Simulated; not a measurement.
# What strain does to RbCdCl3 (cubic perovskite)

RbCdCl3, cubic perovskite, relaxed with r2SCAN. The symmetry is Pm-3m (No. 221, cubic); conventional cell a = 5.212 Å, 28.32 Å³ an atom. Around Rb lie 12 Cl at 3.69 Å; around Cd lie 6 Cl at 2.61 Å; around Cl lie 2 Cd at 2.61 Å and 4 Rb at 3.69 Å.

The axes x, y and z are those of this cell:
```
CELL_PARAMETERS angstrom
5.21237 0.00000 0.00000
0.00000 5.21237 0.00000
0.00000 0.00000 5.21237
ATOMIC_POSITIONS crystal
Rb 0.00000 0.00000 0.00000
Cd 0.50000 0.50000 0.50000
Cl 0.50000 0.50000 0.00000
Cl 0.50000 0.00000 0.50000
Cl 0.00000 0.50000 0.50000
```

Unstrained: The PBE gap is indirect, 1.839 eV (R to Γ), below the direct gap of 2.502 eV at Γ. With r2SCAN the valence top lies at R and the conduction bottom at Γ, 2.541 eV higher; the smallest vertical gap, at Γ, is 3.215 eV. With HSE06 the valence top lies at R and the conduction bottom at Γ, 3.197 eV higher; the smallest vertical gap, at Γ, is 3.941 eV. Meshes: PBE 6×6×6, r2SCAN 6×6×6, HSE06 4×4×4. Strains are changes of length per length, and xy shears are angles. After each strain the atoms were relaxed again with r2SCAN within the symmetry that the strain leaves, so tilts or polar shifts that break it weren't tested; points keep the names that they have in the unstrained zone. The cell comes from a prototype generator: it can be a known phase or a hypothetical one. Spin polarisation is off.

Changes of the least gap in eV (an overlap counts as a negative gap):
```tsv
strain	volume change (%)	space group	PBE	r2SCAN	HSE06	energy rise, r2SCAN (meV/atom)
xy shear, engineering strain (angle) +4.0 %	0.0	Cmmm	-0.027	-0.029	-0.025	1.8
uniaxial +1.5 % along z	+1.5	P4/mmm	-0.052	-0.055	-0.060	1.2
uniaxial +5.0 % along x	+5.0	P4/mmm	-0.156	-0.168	-0.180	11.9
epitaxial -2.5 % in the xy plane, free normal strain +1.73 %	-3.3	P4/mmm	-0.037	-0.037	-0.030	9.0
```

Xy shear, engineering strain (angle) +4.0 %. HSE06: the gap goes from 3.197 to 3.172 eV (-0.025 eV). Stress change with r2SCAN, compression positive: xx +0.03, yy +0.03, zz 0.00, xy -0.51 GPa.

Uniaxial +1.5 % along z, other directions held. HSE06: the gap goes from 3.197 to 3.137 eV (-0.060 eV). Stress change with r2SCAN, compression positive: xx -0.30, yy -0.30, zz -0.90 GPa.

Uniaxial +5.0 % along x, other directions held. HSE06: the gap goes from 3.197 to 3.017 eV (-0.180 eV). Stress change with r2SCAN, compression positive: xx -2.49, yy -0.90, zz -0.90 GPa.

Epitaxial -2.5 % in the xy plane, free normal strain +1.73 %. HSE06: the gap goes from 3.197 to 3.167 eV (-0.030 eV). Stress change with r2SCAN, compression positive: xx +2.13, yy +2.13, zz -0.01 GPa.

Spin-orbit coupling is left out.

The meshes of the hybrids are coarse, so their gaps aren't converged to the digits shown.

Wall times with 5 atoms in the input: PBE single point (5 runs), 8.1 to 19 s each; r2SCAN single point (5 runs), 19 to 35 s each; HSE06 single point (5 runs), 3.3 to 6.1 min each. They ran on 4 threads of Intel Xeon at 2.5 GHz (Skylake/Cascade Lake). Launch command: `dft run input.yaml --threads 4 --pin off --max-ram 4608MiB --backend cpu --events-out ev --progress --plain --runs-dir out`. This isn't a like-for-like benchmark. The hosts were shared, so the times are rough. The program was a development build.
